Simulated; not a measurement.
# SiO2: the cell at several levels of theory, part 2 of 3

The system is SiO2, quartz host, a generated structure that needn't be the ground state.

Plane waves. The steps go on from the part before.

**3. r2SCAN: cell and atoms**

The cell of step 2 is the starting point.

File input.yaml:

```yaml
crystal:
  lattice:
    - [5.0200422884, 0.0, 0.0]
    - [-2.5100211442, 4.3474841499, 0.0]
    - [0.0, 0.0, 5.5094766996]
  atoms:
    - { symbol: Si, position: [0.5234748897, 0.5234748897, 0.0] }
    - { symbol: Si, position: [0.0, 0.4765251103, 0.6666666667] }
    - { symbol: Si, position: [0.4765251103, 0.0, 0.3333333333] }
    - { symbol: O, position: [0.2557642457, 0.4144596026, 0.7945742615] }
    - { symbol: O, position: [0.5855403974, 0.8413046431, 0.1279075948] }
    - { symbol: O, position: [0.1586953569, 0.7442357543, 0.4612409282] }
    - { symbol: O, position: [0.4144596026, 0.2557642457, 0.2054257385] }
    - { symbol: O, position: [0.7442357543, 0.1586953569, 0.5387590718] }
    - { symbol: O, position: [0.8413046431, 0.5855403974, 0.8720924052] }
kpoints:
  mp_grid: { grid: [6, 6, 4] }
hamiltonian:
  xc: r2scan
scf:
  occupations: { method: fermi_dirac, width: 0.02 }
relax:
  f_tol: 0.005
  cell: {}
output:
  write_density: true
  write_potential: true
  elf: true
  volumetric_format: npy
```

Started as:

```sh
dft run input.yaml --threads 2 --pin off --max-ram 20275MiB --backend cpu --events-out ev --progress --plain --runs-dir out
```

Output:

```text
Engine: dft, x86_64-unknown-linux-gnu
Pseudopotentials: kind: paw
Pseudopotential: Si, paw, valence charge 4, recommended cutoff 500 eV (meta_gga), Si.paw
Pseudopotential: O, paw, valence charge 6, recommended cutoff 500 eV (meta_gga), O.paw
Functional definition: r2SCAN
  parameter k0 = 0.174
  parameter k1 = 0.065
  parameter a1 = 4.9479
  exchange = r2scan_x(k0 = k0, k1 = k1, a1 = a1)
  correlation = r2scan_c
Crystal: 9 atoms, lattice volume = 120.242 Å³
Basis set: ecut = 500 eV, 3039 PW (Γ), exchange–correlation on 160×160×180 points (64 copies of the dense FFT grid, shifted against one another)
Bands: 33, of which v1, the nominal top of the filled ones, is band 24 counted from 1 (23 counted from 0)
Symmetry: 6 space group operations
Space group: P3121 (ITA 152), of the structure as read, at distance tolerance 4.9e-5 Å
k-points: 24 of 144 (time reversal used)
Non-local potential: Si, projectors of the file, l = 0: 2, l = 1: 2, l = 2: 2
Non-local potential: O, projectors of the file, l = 0: 2, l = 1: 2, l = 2: 1
PAW form: soft (Blöchl's): semilocal exchange-correlation on the pseudo side does not see the compensation charge
PAW frozen core: Si, regenerated for the run's functional (the file was generated under x = pbe(κ = 0.804, μ = 0.2195149727645171), c = pbe(β = 0.06672455060314922))
PAW frozen core: O, regenerated for the run's functional (the file was generated under x = pbe(κ = 0.804, μ = 0.2195149727645171), c = pbe(β = 0.06672455060314922))
PAW one-centre angular grid: Si, 302 points (default); XC on 160 Gauss nodes
PAW one-centre angular grid: O, 302 points (default); XC on 160 Gauss nodes
Initial density: superposition of atomic densities (neutral atoms: chi_scale 0, normalization atom), corrected by the library's trained network
Initial wavefunctions: pseudopotential atomic-orbital guess
Functional: x = r2scan, c = r2scan; τ floored in thin density (d = 2e-4 eV/Å³)
SCF iter   1: F=—  HF=-5339.982116 eV  |F-HF|=—  |Δ(HF+E_count)|=         —  Δρ=6.80e-3  dr2=5.68e-2  dr2_τ=7.35e-1  ethr=1.77e-3  ⟨swp⟩=7.2  Hψ=4250  notcnv=0
preconditioner: auto → Resta (q_TF=auto, 2.341 Å⁻¹)  ε∞=2.7  [insulator: Δε(μ)=6.359 eV  Ē_g=17.869 eV  σ=0.020 eV  W_gap=1.00  n_scr=22 (ndim 8)  ℏωp=23.5 eV  f_vac=0.149  D(μ)=0.00/eV (n_scr^D=0)  ε∞_Penn≈2.7]
SCF iter   2: F=—  HF=-5340.223716 eV  |F-HF|=—  |Δ(HF+E_count)|=   2.42e-1  Δρ=4.54e-3  dr2=1.73e-2  dr2_τ=1.26e-3  ethr=1.18e-4  ⟨swp⟩=3.2  Hψ=1882  notcnv=0  defer=57
SCF iter   3: F=—  HF=-5340.221069 eV  |F-HF|=—  |Δ(HF+E_count)|=   2.65e-3  Δρ=6.46e-4  dr2=4.03e-4  dr2_τ=1.77e-4  ethr=3.60e-5  ⟨swp⟩=2.0  Hψ=1327  notcnv=0  defer=57
SCF iter   4: F=—  HF=-5340.221100 eV  |F-HF|=—  |Δ(HF+E_count)|=   3.03e-5  Δρ=2.49e-4  dr2=4.20e-5  dr2_τ=3.06e-6  ethr=8.39e-7  ⟨swp⟩=2.0  Hψ=1309  notcnv=0  defer=57
SCF iter   5: F=—  HF=-5340.221175 eV  |F-HF|=—  |Δ(HF+E_count)|=   7.52e-5  Δρ=1.04e-4  dr2=1.18e-5  dr2_τ=6.24e-7  ethr=8.75e-8  ⟨swp⟩=2.0  Hψ=1288  notcnv=0  defer=57
SCF iter   6: F=—  HF=-5340.221176 eV  |F-HF|=—  |Δ(HF+E_count)|=   6.59e-7  Δρ=5.75e-5  dr2=3.68e-6  dr2_τ=6.23e-8  ethr=2.45e-8  ⟨swp⟩=2.0  Hψ=1055  notcnv=0  defer=57
SCF iter   7: F=-5340.221176 eV  HF=-5340.221176 eV  |F-HF|=1.58e-8  |Δ(HF+E_count)|=   4.52e-8  Δρ=9.42e-6  dr2=9.18e-8  dr2_τ=2.75e-9  ethr=2.08e-10  ⟨swp⟩=7.2  Hψ=5453  notcnv=0
SCF 1 converged in 7 iterations: F = -5340.221176 eV  dr2 = 9.18e-8
relax step   1: F+E_penalty+E_count = -5340.22117557 eV  Δ(F+E_penalty+E_count) = +0.000e0 eV  max|allowed force component| = 2.329e-1 eV/Å  Δτ_max = 0.0000 Å  P = -5.166 GPa  Ω = 120.242 Å³  (7 SCF iters, dr2 threshold 1.00e-7 eV, accepted)
Crystal: 9 atoms, lattice volume = 118.450 Å³
Basis set: ecut = 500 eV, 3001 PW (Γ), exchange–correlation on 160×160×180 points (64 copies of the dense FFT grid, shifted against one another)
Initial density: handed on by an earlier stage of this run
Initial wavefunctions: those handed on with the density
iter 1 solved again at ethr=1.89e-5 eV; its pass at ethr=3.10e-3 eV (dr2=9.07e-3 eV) is discarded
SCF iter   1: F=—  HF=-5340.260672 eV  |F-HF|=—  |Δ(HF+E_count)|=         —  Δρ=2.94e-3  dr2=9.15e-3  dr2_τ=1.44e-2  ethr=1.89e-5  ⟨swp⟩=3.5  Hψ=3850  notcnv=0  defer=1
preconditioner: auto → Resta (q_TF=auto, 2.347 Å⁻¹)  ε∞=2.7  [insulator: Δε(μ)=6.463 eV  Ē_g=17.971 eV  σ=0.020 eV  W_gap=1.00  n_scr=22 (ndim 8)  ℏωp=23.6 eV  f_vac=0.134  D(μ)=0.00/eV (n_scr^D=0)  ε∞_Penn≈2.7]
SCF iter   2: F=—  HF=-5340.262836 eV  |F-HF|=—  |Δ(HF+E_count)|=   2.16e-3  Δρ=1.06e-3  dr2=1.02e-3  dr2_τ=1.76e-4  ethr=1.89e-5  ⟨swp⟩=3.2  Hψ=1732  notcnv=0
SCF iter   3: F=—  HF=-5340.262777 eV  |F-HF|=—  |Δ(HF+E_count)|=   5.88e-5  Δρ=4.39e-4  dr2=2.18e-4  dr2_τ=9.59e-6  ethr=2.13e-6  ⟨swp⟩=1.1  Hψ=794  notcnv=0
SCF iter   4: F=—  HF=-5340.262844 eV  |F-HF|=—  |Δ(HF+E_count)|=   6.63e-5  Δρ=7.30e-5  dr2=3.96e-6  dr2_τ=3.65e-7  ethr=4.53e-7  ⟨swp⟩=2.2  Hψ=1380  notcnv=0
SCF iter   5: F=-5340.262847 eV  HF=-5340.262847 eV  |F-HF|=4.70e-8  |Δ(HF+E_count)|=   3.39e-6  Δρ=1.49e-5  dr2=1.96e-7  dr2_τ=2.82e-8  ethr=1.87e-9  ⟨swp⟩=9.2  Hψ=5350  notcnv=0
SCF 2 converged in 5 iterations: F = -5340.262847 eV  dr2 = 1.96e-7
relax step   2: F+E_penalty+E_count = -5340.26284695 eV  Δ(F+E_penalty+E_count) = -4.167e-2 eV  max|allowed force component| = 1.276e-1 eV/Å  Δτ_max = 0.0044 Å  P = -2.753 GPa  Ω = 118.450 Å³  energy of the carried Pulay correction = +6.698e-4 eV  (5 SCF iters, dr2 threshold 9.00e-7 eV, accepted)
Crystal: 9 atoms, lattice volume = 116.337 Å³
Basis set: ecut = 500 eV, 2929 PW (Γ), exchange–correlation on 160×160×180 points (64 copies of the dense FFT grid, shifted against one another)
iter 1 solved again at ethr=2.74e-5 eV; its pass at ethr=3.10e-3 eV (dr2=1.32e-2 eV) is discarded
SCF iter   1: F=—  HF=-5340.278524 eV  |F-HF|=—  |Δ(HF+E_count)|=         —  Δρ=3.61e-3  dr2=1.33e-2  dr2_τ=2.73e-2  ethr=2.74e-5  ⟨swp⟩=3.6  Hψ=3839  notcnv=0
preconditioner: auto → Resta (q_TF=auto, 2.354 Å⁻¹)  ε∞=2.7  [insulator: Δε(μ)=6.584 eV  Ē_g=18.139 eV  σ=0.020 eV  W_gap=1.00  n_scr=22 (ndim 8)  ℏωp=23.9 eV  f_vac=0.124  D(μ)=0.00/eV (n_scr^D=0)  ε∞_Penn≈2.7]
SCF iter   2: F=—  HF=-5340.280149 eV  |F-HF|=—  |Δ(HF+E_count)|=   1.63e-3  Δρ=1.36e-3  dr2=1.55e-3  dr2_τ=2.61e-4  ethr=2.74e-5  ⟨swp⟩=3.5  Hψ=1760  notcnv=0
SCF iter   3: F=—  HF=-5340.280084 eV  |F-HF|=—  |Δ(HF+E_count)|=   6.47e-5  Δρ=5.56e-4  dr2=3.17e-4  dr2_τ=1.61e-5  ethr=3.23e-6  ⟨swp⟩=2.1  Hψ=947  notcnv=0
SCF iter   4: F=—  HF=-5340.280148 eV  |F-HF|=—  |Δ(HF+E_count)|=   6.42e-5  Δρ=8.84e-5  dr2=5.53e-6  dr2_τ=5.41e-7  ethr=6.61e-7  ⟨swp⟩=2.1  Hψ=1370  notcnv=0
SCF iter   5: F=-5340.280153 eV  HF=-5340.280153 eV  |F-HF|=3.23e-8  |Δ(HF+E_count)|=   4.99e-6  Δρ=1.63e-5  dr2=2.31e-7  dr2_τ=3.54e-8  ethr=1.87e-9  ⟨swp⟩=9.5  Hψ=5376  notcnv=0
SCF 3 converged in 5 iterations: F = -5340.280153 eV  dr2 = 2.31e-7
relax step   3: F+E_penalty+E_count = -5340.28015343 eV  Δ(F+E_penalty+E_count) = -1.731e-2 eV  max|allowed force component| = 4.698e-2 eV/Å  Δτ_max = 0.0074 Å  P = +0.210 GPa  Ω = 116.337 Å³  energy of the carried Pulay correction = +1.473e-3 eV  (5 SCF iters, dr2 threshold 9.00e-7 eV, accepted)
[... 12 lines left out ...]
relax step   4: F+E_penalty+E_count = -5340.28439356 eV  Δ(F+E_penalty+E_count) = -4.240e-3 eV  max|allowed force component| = 3.994e-2 eV/Å  Δτ_max = 0.0178 Å  P = +0.356 GPa  Ω = 115.567 Å³  energy of the carried Pulay correction = +1.769e-3 eV  (7 SCF iters, dr2 threshold 2.40e-7 eV, accepted)
[... 11 lines left out ...]
relax step   5: F+E_penalty+E_count = -5340.29304260 eV  Δ(F+E_penalty+E_count) = -8.649e-3 eV  max|allowed force component| = 1.880e-2 eV/Å  Δτ_max = 0.0569 Å  P = -0.057 GPa  Ω = 113.702 Å³  energy of the carried Pulay correction = +2.494e-3 eV  (6 SCF iters, dr2 threshold 6.22e-7 eV, accepted)
[... 11 lines left out ...]
relax step   6: F+E_penalty+E_count = -5340.29330163 eV  Δ(F+E_penalty+E_count) = -2.590e-4 eV  max|allowed force component| = 3.599e-3 eV/Å  Δτ_max = 0.0049 Å  P = +0.000 GPa  Ω = 113.487 Å³  energy of the carried Pulay correction = +2.579e-3 eV  (7 SCF iters, dr2 threshold 2.21e-8 eV, accepted)
Basis set: ecut = 500 eV, 2869 PW (Γ), exchange–correlation on 144×144×160 points (64 copies of the dense FFT grid, shifted against one another)
Initial wavefunctions: pseudopotential atomic-orbital guess (no wavefunctions were taken with the density)
iter 1 solved again at ethr=1.77e-7 eV; its pass at ethr=3.10e-3 eV (dr2=8.49e-5 eV) is discarded
SCF iter   1: F=—  HF=-5340.290171 eV  |F-HF|=—  |Δ(HF+E_count)|=         —  Δρ=1.76e-4  dr2=3.27e-6  dr2_τ=1.36e-5  ethr=1.77e-7  ⟨swp⟩=3.7  Hψ=6672  notcnv=0
preconditioner: auto → Resta (q_TF=auto, 2.364 Å⁻¹)  ε∞=2.8  [insulator: Δε(μ)=6.601 eV  Ē_g=18.120 eV  σ=0.020 eV  W_gap=1.00  n_scr=22 (ndim 8)  ℏωp=24.1 eV  f_vac=0.110  D(μ)=0.00/eV (n_scr^D=0)  ε∞_Penn≈2.8]
SCF iter   2: F=—  HF=-5340.290177 eV  |F-HF|=—  |Δ(HF+E_count)|=   6.63e-6  Δρ=9.05e-5  dr2=8.84e-7  dr2_τ=1.13e-6  ethr=6.82e-9  ⟨swp⟩=3.0  Hψ=1443  notcnv=0
SCF iter   3: F=—  HF=-5340.290179 eV  |F-HF|=—  |Δ(HF+E_count)|=   2.14e-6  Δρ=9.29e-6  dr2=4.60e-8  dr2_τ=1.33e-8  ethr=1.84e-9  ⟨swp⟩=3.0  Hψ=1445  notcnv=0
SCF iter   4: F=—  HF=-5340.290179 eV  |F-HF|=—  |Δ(HF+E_count)|=   4.12e-9  Δρ=1.17e-6  dr2=4.65e-10  dr2_τ=2.44e-10  ethr=9.58e-11  ⟨swp⟩=2.0  Hψ=1224  notcnv=0
SCF iter   5: F=-5340.290179 eV  HF=-5340.290179 eV  |F-HF|=2.46e-11  |Δ(HF+E_count)|=   1.23e-9  Δρ=1.63e-7  dr2=1.72e-11  dr2_τ=6.83e-12  ethr=1.00e-12  ⟨swp⟩=7.6  Hψ=4086  notcnv=0
SCF 7 converged in 5 iterations: F = -5340.290179 eV  dr2 = 1.72e-11
relax step   7: F+E_penalty+E_count = -5340.29017945 eV  Δ(F+E_penalty+E_count) = +3.122e-3 eV  max|allowed force component| = 3.600e-3 eV/Å  Δτ_max = 0.0000 Å  P = +0.029 GPa  Ω = 113.487 Å³  stress off target by 3.09e-2 GPa  SCF on the basis re-selected at this cell (its energy is not comparable with the rows above)  (5 SCF iters)
basis re-selected at this cell: Δ(F+E_penalty+E_count) = +3.122e-3 eV, ΔP = +0.029 GPa vs the last step (what re-selecting the basis moved, of the pressure what is left beyond the Pulay correction that the steps carried, after the strain that the cell walked since its last selection, with what the two solves' SCF thresholds leave and, on support functions, any second-order correction that the steps lacked; it is no measure of the basis error at this ecutwfc). The dense FFT grid was sized anew with the basis: this SCF ran on 36×36×40 points, the steps before it on 40×40×45, so part of this shift can come from that change (see relax.cell in the input reference). This SCF's stress stands 3.09e-2 GPa from its target on what of the cell is left free (relax.cell.stress_tol is 5.00e-2 GPa) and its largest allowed force component is 3.60e-3 eV/Å (relax.f_tol is 5.00e-3 eV/Å): within both
SCF converged after 5 iterations
Free energy (F): -5340.290179 eV
Harris-Foulkes:  -5340.290179 eV  (|F-HF|=2.46e-11)
Internal energy: -5340.290179 eV  (E = F + TS)
E sigma→0 (E₀):  -5340.290179 eV
Fermi energy:    5.369479 eV
--- Per-component energies (eV) ---
  E_band       = -241.522355
  E_kinetic    = 1215.441036
  E_local      = -2952.033025  (includes V_loc(G=0)·N_el)
  E_nonlocal   = 353.933517
  E_hartree    = 1062.233089
  E_xc         = -600.452419
  E_vxc        = -794.701982  (∫ρ·V_xc dr)
  E_paw        = -2525.585647  (= ΣΔE_a)
  E_vpaw       = -238.527613  (= ΣTr[D̂ρ^β])
  E_aug_tail   = 0.006418  (compensation charges beyond the density's cutoff)
  E_vtau       = 49.892935  (kinetic-family band-sum trace: ∫τ·v_τ [+ j·A + Jᵃ·Aᵃ] dr)
  E_ewald      = -1893.412205
  E_core_change = -0.420944  (= ΣΔE_core)
  E_smearing   = -0.000000  (= −TS)
  E_closure    = -0.000000  (closes the sum)
  Σ components = -5340.290179   (vs F -5340.290179, Δ=0.00e0)
--- Forces (eV/Å), atoms counted from 1 ---
  atom   1  Si    -0.00179995    -0.00311760     0.00000000
  atom   2  Si    -0.00179995     0.00311760    -0.00000000
  atom   3  Si     0.00359990     0.00000000     0.00000000
  atom   4  O      0.00331475     0.00027571     0.00282447
  atom   5  O     -0.00189615     0.00273280     0.00282447
  atom   6  O     -0.00141860    -0.00300851     0.00282447
  atom   7  O     -0.00141860     0.00300851    -0.00282447
  atom   8  O     -0.00189615    -0.00273280    -0.00282447
  atom   9  O      0.00331475    -0.00027571    -0.00282447
  max |Σ_I F_I| component: 2.21e-17 eV/Å
--- Stress (GPa, compression-positive) ---
        0.030917      -0.000000      -0.000000
        0.000000       0.030917      -0.000000
       -0.000000      -0.000000       0.024877
  P = ⅓ Tr σ = 0.0289 GPa (0.289 kbar)
--- Band table (eV; the first three rows and the last of 24) ---
  k-point 0: bands = ["-18.3181", "-16.8134", "-16.8134", "-16.1892", "-16.1653", "-16.1653", "-6.2315", "-6.2315", "-3.4168", "-3.3798", "-3.2101", "-3.2101", "-0.9197", "-0.9197", "-0.6847", "-0.4170", "0.5647", "0.5647", "0.5924", "1.0279", "1.0279", "1.3302", "1.7453", "1.7453", "8.6505", "12.1364", "12.1364", "12.6680", "12.6680", "13.9908", "14.6334", "15.2580", "15.6358"]
  k-point 1: bands = ["-18.1968", "-17.3562", "-16.3778", "-16.1888", "-16.1795", "-16.1490", "-7.0153", "-5.2005", "-3.6461", "-3.4973", "-3.4490", "-2.8294", "-0.9896", "-0.6899", "-0.6018", "-0.2268", "0.2874", "0.4438", "0.5476", "0.5561", "0.9612", "1.4866", "1.8296", "1.9494", "9.2611", "11.9911", "12.0304", "12.0846", "13.1700", "13.7679", "14.2343", "15.1340", "15.2077"]
  k-point 2: bands = ["-17.8543", "-17.8543", "-16.2079", "-16.1866", "-16.1866", "-16.1416", "-7.3087", "-4.2449", "-4.2449", "-3.5781", "-3.5781", "-2.6235", "-0.6945", "-0.6945", "-0.6205", "0.0228", "0.0228", "0.2217", "0.2217", "0.5376", "0.8278", "1.8164", "1.8164", "1.9609", "10.6560", "10.6560", "11.8113", "12.6812", "12.6812", "13.5761", "14.6129", "14.6129", "14.7621"]
  k-point 23: bands = ["-17.7354", "-17.1119", "-17.1119", "-16.2786", "-16.2181", "-16.2181", "-5.6885", "-5.6885", "-4.5445", "-3.1056", "-3.1056", "-2.9608", "-1.2543", "-0.7869", "-0.7869", "0.0793", "0.0793", "0.0928", "1.0639", "1.1079", "1.1079", "1.2838", "1.4672", "1.4672", "11.9793", "12.5661", "12.5661", "12.9574", "12.9574", "12.9967", "13.9056", "13.9056", "14.7144"]
--- Relaxed structure (6 steps of the walk, 6 accepted, 1 SCFs on fresh bases) ---
  F+E_penalty+E_count = -5340.29017945 eV   max|allowed force component| = 3.600e-3 eV/Å   (the final SCF, on the basis selected at the relaxed cell)
  cell:  # Å, volume = 113.4872 Å³
    - [4.919426468845069, 5.386772618222768e-34, 8.16177669427692e-34]
    - [-2.4597132344225345, 4.260348294069406, -5.555591016982034e-18]
    - [6.091112153981137e-34, -7.04048553265735e-18, 5.414862791053189]
  atoms:
    - { symbol: Si, position: [0.5311453759352888, 0.5311453759352888, 2.6395517523659045e-19] }
    - { symbol: Si, position: [2.830642928976459e-17, 0.4688546240647113, 0.6666666666666669] }
    - { symbol: Si, position: [0.46885462406471123, -9.984103751028525e-20, 0.33333333333333337] }
    - { symbol: O, position: [0.2692107699011816, 0.41311057077223073, 0.7843974602037539] }
    - { symbol: O, position: [0.5868894292277691, 0.8561001991289506, 0.11773079353708706] }
    - { symbol: O, position: [0.14389980087104937, 0.7307892300988186, 0.4510641268704204] }
    - { symbol: O, position: [0.4131105707722308, 0.2692107699011816, 0.21560253979624636] }
    - { symbol: O, position: [0.7307892300988184, 0.14389980087104928, 0.5489358731295797] }
    - { symbol: O, position: [0.8561001991289507, 0.5868894292277691, 0.882269206462913] }
```

Run time: 36 s. Hardware: 2 threads of AMD EPYC 7R13 (Zen 3), shared host; peak memory 0.68 GiB.

Ionic steps:

```
step  energy change (meV/atom)  largest force (eV/Å)  pressure (GPa)  volume (Å³/atom)
   1                       0.0                0.2329           -5.17            13.360
   2                      -4.6                0.1276           -2.75            13.161
   3                      -6.6                0.0470            0.21            12.926
   4                      -7.0                0.0399            0.36            12.841
   5                      -8.0                0.0188           -0.06            12.634
   6                      -8.0                0.0036            0.00            12.610
   7                      -7.7                0.0036            0.03            12.610
```

Step 7 solves the same cell on a plane-wave basis chosen anew, so the energy can jump there without a move.

The table lists every geometry solved, with passes on a fresh basis, whose energies don't compare exactly with the rows above.

```
                       before   after   change
                a (Å)   5.020   4.919  -2.00 %
                c (Å)   5.509   5.415  -1.72 %
     volume (Å³/atom)  13.360  12.610  -5.62 %
shortest distance (Å)   1.625   1.612  -0.83 %
          space group  P3_121  P3_121     same
```

Density in a lattice plane of the grid's cell (edges 4.92 and 5.41 Å, at 0.144 of the third edge), which holds O.

Ten even steps from '0' (0.01 e/Å³) to '9' (7.23 e/Å³):
```
0000000000000000000000
0000000000000000000000
0000000000000000000000
0000000000000000000000
0000000000000000000000
0000000000000000100000
0000000000000012321000
0000000000000136864100
0000000000000148985200
0000000000000136874100
0000000000000123331000
0000000000000011110000
0000000000000000000000
0000001121100000000000
0000001333210000000000
0000001333110000000000
0000001221100000000000
0000000000000000000000
0000000000000000000000
0000000000000000000000
```
Columns run along the first of these edges and rows up along the second, over one cell in 22 and 20 even steps from the bottom left corner. Atoms in the plane (fractional): O at (0.73, 0.55).

ELF in the same plane.

Ten even steps from ' ' (0.00) to '@' (0.84):
```
                                            
..::----::..                                
::--++++==--::                              
..==++****++--..            ..........      
..--++****++--..        ..::==++**++==::    
  ..--====--::        ..==**%%%%@@%%##++::  
    ....::..        ..--**%%@@@@@@@@@@%%++..
                    ..++##@@@@%%##%%@@@@##--
..                  ::++%%@@@@**--++%%@@%%++
::                  ::++%%@@@@##**##@@@@%%**
..            ........--**@@@@@@@@@@@@@@##==
        ..::--======::..--**%%@@@@%%%%**++::
      ..--++**##%%%%**--..::==****++==--..  
    ..--**%%@@@@@@@@@@##--....::::....      
    ::++%%@@@@@@@@@@@@%%++::......          
    ::++%%@@@@@@@@@@@@%%++::....::::....    
    ..==##@@@@@@@@@@%%**--....::------::    
      ::++##%%@@%%%%**==..  ..::------::    
        ..--++****++==::    ....::--::..    
            ..::--::..        ......        
```
Columns run along the first of these edges and rows up along the second, over one cell in 22 and 20 even steps from the bottom left corner. Atoms in the plane (fractional): O at (0.73, 0.55).

Both are smooth fields of the valence electrons: close to the nuclei they are not physical.

Maxima of ELF outside the ion cores: 0.86 beside O, off the lines to its neighbours, 0.6 Å from O; 0.86 on the O–Si line, 0.7 Å from O; 0.86 in the shell around O, 0.6 Å from O.

(Continued in part 3 of 3.)
